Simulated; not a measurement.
Method: r2SCAN, collinear spin; PAW, plane waves to 500 eV, 4×4×4 Γ-centred mesh, fermi-dirac occupations (width 0.1 eV), atoms fixed. The cell carries a charge of +1 e on a uniform background.

Computed maps in the lattice plane spanned by b (left to right, 8.08 Å, 24 points from zero) and c (bottom to top, 8.08 Å, 24 points from zero), 60° apart, at height 0.000 along a. The fields are smooth PAW ones with compensation charges, not the true ones near nuclei.

Valence density. Digits on a logarithmic scale: 0 up to 0.03 e/Å³, each further digit a factor of 1.6, 9 from 1.3 e/Å³ up:
```
999643333469999643333469
898642111246898642111246
566542100124566542100124
456543100013456543100013
456654310013456654310013
456765431113456765431113
457777543223457777543223
456787654444456787654444
556777765566556777765566
866667666689866667666689
996555555699996555555699
998544444589998544444589
999643333469999643333469
898642111246898642111246
566542100124566542100124
456543100013456543100013
456654310013456654310013
456765431113456765431113
457777543223457777543223
456787654444456787654444
556777765566556777765566
866667666689866667666689
996555555699996555555699
998544444589998544444589
```

ELF. Ten even steps from '0' (0.00) to '9' (0.78):
```
000223333220000212332120
101211111112101211111112
222211000011222211000011
444442100012444442100012
689986310013689986310013
799998731013789999731013
699999863113689999962112
489999984222489999984111
249999994222249999994222
124999994210124999994210
002488884200002488884200
001246764210001246764210
000212333220000223332120
101211111122101221111112
222221000012222221000012
444443100013444443100013
689986310013689986310013
799999731013789998731013
699999963112689999862113
489999984211489999984112
249999994222249999994222
124999994210124999994210
002489984200002489984200
001246764210001246764210
```

Question: The cell is Zn8Se7. Which atoms lie within 0.2 Å of this plane, and where (fractions of b and c)?

Answer: Zn at (0.00, 0.00), Zn at (0.00, 0.50), Zn at (0.50, 0.00), Zn at (0.50, 0.50). The whole cell:
```xyz
15
Lattice="0.0000 5.7164 5.7164 5.7164 0.0000 5.7164 5.7164 5.7164 0.0000" Properties=species:S:1:pos:R:3 pbc="T T T"
Zn    0.0000    0.0000    0.0000
Zn    2.8582    2.8582    0.0000
Zn    2.8582    0.0000    2.8582
Zn    5.7164    2.8582    2.8582
Zn    0.0000    2.8582    2.8582
Zn    2.8582    5.7164    2.8582
Zn    2.8582    2.8582    5.7164
Zn    5.7164    5.7164    5.7164
Se    1.4291    1.4291    1.4291
Se    4.2873    4.2873    1.4291
Se    4.2873    1.4291    4.2873
Se    7.1455    4.2873    4.2873
Se    1.4291    4.2873    4.2873
Se    4.2873    7.1455    4.2873
Se    4.2873    4.2873    7.1455
```

The state carries no moments; the state need not be the lowest.

Origin: a cell with a point defect, so it need not be a known compound. Caveats: charged cell with a uniform background.

The run behind this (15 atoms in its input) needed 2.5 min (wall time) on 2 threads (processor not recorded). The program was a development build.
